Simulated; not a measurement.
An input:

```yaml
crystal:
  lattice:
    - [2.5082149842, 0.0, 0.0]
    - [-1.2541074921, 2.1721778945, 0.0]
    - [0.0, 0.0, 8.1484232489]
  atoms:
    - { symbol: Mn, position: [1.0, 1.0, 0.0], spin: 0.929 }
    - { symbol: Mn, position: [1.0, 1.0, 0.5], spin: 0.929 }
    - { symbol: Mn, position: [0.3333333333, 0.6666666667, 0.25], spin: -0.848 }
    - { symbol: Mn, position: [0.6666666667, 0.3333333333, 0.75], spin: -0.848 }
hamiltonian:
  xc: rpbe
  pseudopotentials:
    kind: paw
    paw:
      Mn: "pseudopotentials/Mn.paw"
basis:
  ecutwfc: 420
  fft_grid_basis: typed
kpoints:
  mp_grid: { grid: [16, 16, 5], shift: [0, 0, 0] }
magnetization:
  spin_polarized: true
scf:
  occupations: { method: fermi_dirac, width: 0.05 }
  lower_state_search: "off"
output:
  stress: true
```

Output

```
Engine: dft, aarch64-unknown-linux-gnu
Pseudopotentials: kind: paw
Pseudopotential: Mn, paw, valence charge 15, recommended cutoff 420 eV (normal) 
Functional definition: RPBE
  parameter kappa = 0.804
  parameter beta = 0.06672455060314922
  exchange = rpbe_x(kappa = kappa, mu = beta*pi^2/3)
  correlation = pbe_c(beta = beta)
Crystal: 4 atoms, lattice volume = 44.395 Å³
Basis set: ecut = 420 eV, 873 PW (Γ)
Bands: 39, of which v1, the nominal top of the filled ones, is band 30 counted from 1 (29 counted from 0)
Symmetry: 24 space group operations
Space group: P63/mmc (ITA 194), of the structure as read, at distance tolerance 3.5e-5 Å
Magnetic group: BNS 194.263 (UNI 1493), of the structure as read, at distance tolerance 3.5e-5 Å
k-points: 90 of 1280
Non-local potential: Mn, projectors of the file, l = 0: 3, l = 1: 2, l = 2: 3, l = 3: 1
PAW form: soft (Blöchl's): semilocal exchange-correlation on the pseudo side does not see the compensation charge
PAW frozen core: Mn, regenerated for the run's functional, and the local potential with it (the file was generated under x = pbe(κ = 0.804, μ = 0.2195149727645171), c = pbe(β = 0.06672455060314922))
PAW one-centre angular grid: Mn, 590 points (default); XC on 64 Gauss nodes
Initial density: superposition of atomic densities (chi_scale 0.1, normalization cell)
Starting moments: Σ|m| = 3.554 μB on 4 of 4 sites
Initial wavefunctions: pseudopotential atomic-orbital guess
Functional: x = rpbe, c = pbe(β = 0.06672455060314922)
SCF iter   1: F=—  HF=-15614.596984 eV  |F-HF|=—  |Δ(HF+E_count)|=         —  Δρ=6.44e-2 (↑6.44e-2 ↓6.34e-2)  dr2=4.48e0  dr2_m=2.23e-1  M=0.102 μB ∫|m|=2.651 μB  β_m=0.30  ethr=3.10e-3  ⟨swp⟩=4.3  Hψ=21823  notcnv=0
SCF iter   2: F=—  HF=-15613.694273 eV  |F-HF|=—  |Δ(HF+E_count)|=   9.03e-1  Δρ=2.92e-2 (↑2.92e-2 ↓2.52e-2)  dr2=8.05e-1  dr2_m=6.90e-2  M=0.078 μB ∫|m|=2.784 μB  β_m=0.30  ethr=3.10e-3  ⟨swp⟩=2.6  Hψ=12044  notcnv=0  defer=193
SCF iter   3: F=—  HF=-15613.608248 eV  |F-HF|=—  |Δ(HF+E_count)|=   8.60e-2  Δρ=3.99e-2 (↑3.08e-2 ↓3.99e-2)  dr2=2.82e0  dr2_m=2.34e-2  M=0.104 μB ∫|m|=2.861 μB  β_m=0.30  ethr=1.34e-3  ⟨swp⟩=2.2  Hψ=10622  notcnv=0  defer=193
SCF iter   4: F=—  HF=-15613.534607 eV  |F-HF|=—  |Δ(HF+E_count)|=   7.36e-2  Δρ=1.55e-2 (↑1.55e-2 ↓1.24e-2)  dr2=3.11e-1  dr2_m=1.37e-2  M=0.069 μB ∫|m|=2.894 μB  β_m=0.30  ethr=1.34e-3  ⟨swp⟩=2.2  Hψ=9468  notcnv=0  defer=161
SCF iter   5: F=—  HF=-15613.537798 eV  |F-HF|=—  |Δ(HF+E_count)|=   3.19e-3  Δρ=4.86e-3 (↑4.01e-3 ↓4.86e-3)  dr2=2.35e-3  dr2_m=7.52e-3  M=0.088 μB ∫|m|=2.919 μB  β_m=1.00  ethr=5.18e-4  ⟨swp⟩=3.2  Hψ=10846  notcnv=0  defer=155
SCF iter   6: F=—  HF=-15613.547699 eV  |F-HF|=—  |Δ(HF+E_count)|=   9.90e-3  Δρ=2.47e-3 (↑2.22e-3 ↓2.47e-3)  dr2=1.35e-3  dr2_m=1.75e-3  M=0.098 μB ∫|m|=2.985 μB  β_m=1.00  ethr=3.92e-6  ⟨swp⟩=2.1  Hψ=13364  notcnv=0  defer=155
SCF iter   7: F=—  HF=-15613.550798 eV  |F-HF|=—  |Δ(HF+E_count)|=   3.10e-3  Δρ=1.33e-3 (↑1.33e-3 ↓1.24e-3)  dr2=1.64e-4  dr2_m=6.18e-4  M=0.107 μB ∫|m|=3.026 μB  β_m=1.00  ethr=2.24e-6  ⟨swp⟩=2.0  Hψ=10549  notcnv=0  defer=155
SCF iter   8: F=—  HF=-15613.552628 eV  |F-HF|=—  |Δ(HF+E_count)|=   1.83e-3  Δρ=1.03e-3 (↑9.69e-4 ↓1.03e-3)  dr2=5.51e-5  dr2_m=3.89e-4  M=0.114 μB ∫|m|=3.059 μB  β_m=1.00  ethr=2.73e-7  ⟨swp⟩=2.0  Hψ=12004  notcnv=0  defer=155
SCF iter   9: F=—  HF=-15613.553967 eV  |F-HF|=—  |Δ(HF+E_count)|=   1.34e-3  Δρ=8.49e-4 (↑8.49e-4 ↓8.44e-4)  dr2=1.12e-5  dr2_m=2.87e-4  M=0.120 μB ∫|m|=3.087 μB  β_m=0.30  ethr=9.18e-8  ⟨swp⟩=2.0  Hψ=12105  notcnv=0  defer=155
Mixer restart at iter 9: flushing history
spin-set hold released at iteration 9 (site moments contracting): the magnetisation degrees of freedom join the quasi-Newton model from the next iteration; the mixer history was flushed
SCF iter  10: F=—  HF=-15613.555449 eV  |F-HF|=—  |Δ(HF+E_count)|=   1.48e-3  Δρ=1.36e-3 (↑1.06e-3 ↓1.36e-3)  dr2=5.78e-5  dr2_m=5.96e-4  M=0.124 μB ∫|m|=3.108 μB  β_m=0.65  ethr=1.87e-8  ⟨swp⟩=2.0  Hψ=12465  notcnv=0  defer=155
SCF iter  11: F=—  HF=-15613.558622 eV  |F-HF|=—  |Δ(HF+E_count)|=   3.17e-3  Δρ=5.68e-3 (↑5.68e-3 ↓2.43e-3)  dr2=3.78e-2  dr2_m=1.35e-3  M=0.138 μB ∫|m|=3.158 μB  β_m=0.36  ethr=1.87e-8  ⟨swp⟩=2.9  Hψ=14906  notcnv=0  defer=155  recentre
SCF iter  12: F=—  HF=-15613.556985 eV  |F-HF|=—  |Δ(HF+E_count)|=   1.64e-3  Δρ=1.70e-3 (↑1.44e-3 ↓1.70e-3)  dr2=4.48e-5  dr2_m=1.00e-3  M=0.131 μB ∫|m|=3.150 μB  β_m=0.10  ethr=1.87e-8  ⟨swp⟩=3.0  Hψ=14346  notcnv=0  defer=153
SCF iter  13: F=—  HF=-15613.557247 eV  |F-HF|=—  |Δ(HF+E_count)|=   2.62e-4  Δρ=1.43e-3 (↑1.42e-3 ↓1.43e-3)  dr2=1.71e-5  dr2_m=8.25e-4  M=0.134 μB ∫|m|=3.181 μB  β_m=0.07  ethr=1.87e-8  ⟨swp⟩=2.0  Hψ=12507  notcnv=0  defer=153
SCF iter  14: F=—  HF=-15613.557883 eV  |F-HF|=—  |Δ(HF+E_count)|=   6.36e-4  Δρ=1.23e-3 (↑1.13e-3 ↓1.23e-3)  dr2=1.45e-5  dr2_m=5.67e-4  M=0.139 μB ∫|m|=3.237 μB  β_m=0.21  ethr=1.87e-8  ⟨swp⟩=2.6  Hψ=12921  notcnv=0  defer=153
SCF iter  15: F=—  HF=-15613.559418 eV  |F-HF|=—  |Δ(HF+E_count)|=   1.54e-3  Δρ=1.41e-3 (↑9.35e-4 ↓1.41e-3)  dr2=1.30e-4  dr2_m=5.09e-4  M=0.165 μB ∫|m|=3.423 μB  β_m=0.40  ethr=1.87e-8  ⟨swp⟩=3.0  Hψ=18547  notcnv=0  defer=153
SCF iter  16: F=—  HF=-15613.560919 eV  |F-HF|=—  |Δ(HF+E_count)|=   1.50e-3  Δρ=9.11e-4 (↑5.40e-4 ↓9.11e-4)  dr2=1.82e-4  dr2_m=1.52e-4  M=0.155 μB ∫|m|=3.658 μB  β_m=0.68  ethr=1.87e-8  ⟨swp⟩=3.0  Hψ=15968  notcnv=0  defer=152
SCF iter  17: F=—  HF=-15613.561031 eV  |F-HF|=—  |Δ(HF+E_count)|=   1.12e-4  Δρ=3.84e-4 (↑3.80e-4 ↓3.84e-4)  dr2=6.53e-5  dr2_m=4.23e-5  M=0.142 μB ∫|m|=3.710 μB  β_m=0.84  ethr=1.87e-8  ⟨swp⟩=2.4  Hψ=13174  notcnv=0  defer=151
SCF iter  18: F=—  HF=-15613.561055 eV  |F-HF|=—  |Δ(HF+E_count)|=   2.44e-5  Δρ=3.58e-4 (↑2.74e-4 ↓3.58e-4)  dr2=1.76e-4  dr2_m=1.32e-5  M=0.135 μB ∫|m|=3.722 μB  β_m=0.86  ethr=1.87e-8  ⟨swp⟩=2.0  Hψ=12139  notcnv=0  defer=151
SCF iter  19: F=—  HF=-15613.561401 eV  |F-HF|=—  |Δ(HF+E_count)|=   3.45e-4  Δρ=2.16e-3 (↑1.89e-3 ↓2.16e-3)  dr2=9.97e-3  dr2_m=1.26e-5  M=0.132 μB ∫|m|=3.747 μB  β_m=0.46  ethr=1.87e-8  ⟨swp⟩=2.5  Hψ=12737  notcnv=0  defer=151  recentre
SCF iter  20: F=—  HF=-15613.561049 eV  |F-HF|=—  |Δ(HF+E_count)|=   3.52e-4  Δρ=5.05e-5 (↑2.27e-5 ↓5.05e-5)  dr2=6.42e-7  dr2_m=4.80e-7  M=0.130 μB ∫|m|=3.726 μB  β_m=0.54  ethr=1.87e-8  ⟨swp⟩=2.4  Hψ=12768  notcnv=0  defer=151
SCF iter  21: F=—  HF=-15613.561049 eV  |F-HF|=—  |Δ(HF+E_count)|=   3.92e-7  Δρ=1.58e-5 (↑1.58e-5 ↓1.53e-5)  dr2=1.04e-7  dr2_m=7.81e-8  M=0.129 μB ∫|m|=3.730 μB  β_m=0.74  ethr=1.07e-9  ⟨swp⟩=2.4  Hψ=11385  notcnv=0  defer=151
iter 22 did not close the SCF: its close was put off for a magnetic moment that had not settled (scf_convergence_deferred on its scf_iter line)
SCF iter  22: F=-15613.561049 eV  HF=-15613.561049 eV  |F-HF|=1.99e-8  |Δ(HF+E_count)|=   8.07e-8  Δρ=1.15e-5 (↑1.15e-5 ↓7.09e-6)  dr2=4.47e-8  dr2_m=2.31e-8  M=0.129 μB ∫|m|=3.729 μB  β_m=0.77  ethr=1.67e-10  ⟨swp⟩=4.0  Hψ=23307  notcnv=0
SCF iter  23: F=-15613.561050 eV  HF=-15613.561050 eV  |F-HF|=7.11e-10  |Δ(HF+E_count)|=   4.27e-8  Δρ=3.13e-6 (↑2.67e-6 ↓3.13e-6)  dr2=3.60e-9  dr2_m=1.97e-9  M=0.129 μB ∫|m|=3.730 μB  ethr=7.45e-11  ⟨swp⟩=2.1  Hψ=24522  notcnv=0
SCF 1 converged in 23 iterations: F = -15613.561050 eV  dr2 = 3.60e-9
SCF converged after 23 iterations
Magnetization: 0.1290 μB (30.0645 up, 29.9355 down)
Absolute magnetization: 3.7300 μB (∫|ρ↑−ρ↓|, with the PAW one-centre terms)
Spin contamination: 0.9943 ħ² per cell (⟨S²⟩ above its minimum at these occupations)
Per-site moments (μB) at R_I (Å): [(0.9254080547775876, 1.0309898908322248), (0.9254080547775875, 1.0309898908322246), (-0.8606227211544449, 1.0309898908322248), (-0.8606227211544446, 1.0309898908322246)]
Free energy (F): -15613.561050 eV
Harris-Foulkes:  -15613.561050 eV  (|F-HF|=7.11e-10)
Internal energy: -15613.524180 eV  (E = F + TS)
E sigma→0 (E₀):  -15613.542615 eV
Entropy (-TS):   -0.036869 eV (-9.217 meV/atom)
Fermi energy:    19.658502 eV
--- Per-component energies (eV) ---
  E_band       = -665.590383
  E_kinetic    = 1229.853136
  E_local      = -6383.722345  (includes V_loc(G=0)·N_el)
  E_nonlocal   = 944.624017
  E_hartree    = 2653.506498
  E_xc         = -462.059195
  E_vxc        = -591.333008  (∫ρ·V_xc dr)
  E_paw        = -5205.400173  (= ΣΔE_a)
  E_vpaw       = -1172.029665  (= ΣTr[D̂ρ^β])
  E_aug_tail   = -0.000034  (compensation charges beyond the density's cutoff)
  E_ewald      = -8390.127333
  E_core_change = -0.198751  (= ΣΔE_core)
  E_smearing   = -0.036869  (= −TS)
  E_closure    = 0.000000  (closes the sum)
  Σ components = -15613.561050   (vs F -15613.561050, Δ=0.00e0)
--- Stress (GPa, compression-positive) ---
        0.451409      -0.000000       0.000000
        0.000000       0.451409       0.000000
        0.000000       0.000000       0.337585
  P = ⅓ Tr σ = 0.4135 GPa (4.135 kbar)
```

The RPBE equation of state behind this (4 atoms in its input) took 19 s of wall time on 2 threads (processor not recorded). The program was a development build.
